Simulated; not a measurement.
## O started at a second open point in monoclinic HfO2, 97 atoms, charge 0 (first site at 0.560, 0.270, 0.513 in fractions of the cell)

All numbers come from an electronic-structure code (PAW, plane waves, no spin–orbit coupling) at the single k point (¼, ¼, ¼) without its symmetry partners. The atoms were relaxed with PBEsol in a fixed cell; other functionals are single points on those atoms unless said otherwise. The valence top and gap of the host come from its small cell on a dense mesh, with the band extrema sought between the mesh points, lined up by the mean potential, PBEsol gap 3.97 eV, HSE06 gap 5.67 eV, r²SCAN gap 4.58 eV.

Cell: a = 10.192 Å, b = 10.353 Å, c = 10.541 Å, α = 90.00°, β = 99.61°, γ = 90.00°.

Nearest atoms after relaxation, from the placed atom (for vacancies from the middle of the vacant sites): O at 1.48 Å, Hf at 2.18 Å, Hf at 2.26 Å, O at 2.49 Å, Hf at 2.50 Å, O at 2.59 Å, O at 2.62 Å, O at 2.62 Å.

Chemical potentials μ are those of reference phases of the elements at zero temperature by the same functional (the usual solids, diamond for C, grey Sn, and the molecules H2, N2, O2, F2, Cl2, Br2 and S8).

| functional | E(defect) − E(host) − Σ nμ + q·E_VBM (eV) | monopole (eV) | alignment (eV) | formation energy at E_F = VBM (eV) | moment (μB) | wall time, shared host |
| --- | --- | --- | --- | --- | --- | --- |
| PBEsol | 1.52 | 0.00 | 0.00 | 1.52 | 0 (no spin) | 24 s on NVIDIA GB300 (relaxation) |
| HSE06 | 1.96 | 0.00 | 0.00 | 1.96 | 0 (no spin) | 83 s on NVIDIA GB300 |
| r²SCAN | 1.75 | 0.00 | 0.00 | 1.75 | 0 (no spin) | 8.6 s on NVIDIA GB300 |

HSE06 one-electron levels near the gap (the ten most localised at most), from the host's valence top:

| level (eV) | spin | filling | atoms sharing it | element of the atom with most weight |
| --- | --- | --- | --- | --- |
| -0.20 | both | 2.00 | 20.1 | O |
| -0.10 | both | 2.00 | 21.2 | O |
| 0.03 | both | 2.00 | 12.7 | O |
| 5.91 | both | 0.00 | 66.7 | spread |
| 5.97 | both | 0.00 | 67.2 | spread |

r²SCAN one-electron levels near the gap (the ten most localised at most), from the host's valence top:

```
level (eV)  spin  filling  atoms sharing it  element of the atom with most weight
     -0.28  both     2.00              29.2                                spread
     -0.16  both     2.00              21.0                                     O
     -0.10  both     2.00              21.2                                     O
      0.09  both     2.00               9.8                                     O
      4.67  both     0.00               6.9                                     O
      4.82  both     0.00              61.9                                spread
```

All elements are taken at their own reference at once; growth conditions shift these energies, within the limits that competing phases set.

One k point and a cell of this size can leave errors of several tenths of an eV in such numbers.
